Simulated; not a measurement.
Crystal: CuO.

```
Cu O
1.0
     3.17550    0.00000    0.00000
     0.00000    3.17550    0.00000
     0.00000    0.00000    4.64953
Cu O
2 2
Cartesian
  0.0000 0.0000 0.0000
  1.5877 1.5877 0.0000
  1.5877 0.0000 1.2414
  0.0000 1.5877 3.4081
```

The cell was built by a generator and needn't be a form met in nature.

Base run:

- Program: an electronic-structure code
- Functional: PBE
- Potentials or basis: built-in PAW
- Cutoff: 420 eV (not typed: the program's choice for these potentials)
- k mesh: 8 × 8 × 6
- Occupations: fermi-dirac, width 0.05 eV
- Spin: no spin polarisation
- Hubbard terms: Cu d U = 5.3 eV

Its results: band gap on the k mesh none (metal or under the smearing width); pressure 19.0 GPa; largest force 0.293 eV/Å.

Problem. After a change of settings the same cell gave: band gap on the k mesh none (metal or under the smearing width); pressure 12.6 GPa; largest force 0.811 eV/Å. Which change was it?
A. hubbard terms from Cu d U = 5.3 eV to none; hubbard projectors from ortho-atomic (the default) to none
B. k mesh from 8 × 8 × 6 to 11 × 11 × 8; hubbard terms from Cu d U = 5.3 eV to none; hubbard projectors from ortho-atomic (the default) to none
C. functional from PBE to r2SCAN; cutoff from 420 eV (not typed: the program's choice for these potentials) to 500 eV (not typed: the program's choice for these potentials)
D. cutoff from 420 eV (not typed: the program's choice for these potentials) to 300 eV; hubbard terms from Cu d U = 5.3 eV to none; hubbard projectors from ortho-atomic (the default) to none

Solution. C.

Caveats: the run has no spin polarisation; U without spin polarisation on a metal has little footing; the PAW data sets come from PBE, with cores solved anew for the run's functional, which leaves a small shift of forces and pressure (some runs).

Cost: 9 timed runs behind this (inputs of 4 atoms) took 0.59 to 13 s of wall time each (median 5 s), on 2 threads of Arm Neoverse V1 or Arm Neoverse V2. For example: PBE single point (3 runs), 0.59 to 3.3 s each; PBE band structure, 5.4 s; PBE+U band structure, 8 s; r2SCAN+U band structure, 13 s. Launch command: `dft run input.yaml --threads 2 --pin off --max-ram 5632MiB --backend cpu --events-out ev --progress --plain --runs-dir out`. The times give a sense of scale, and aren't a controlled comparison. The hosts were shared, so the times are rough. The program was a development build.
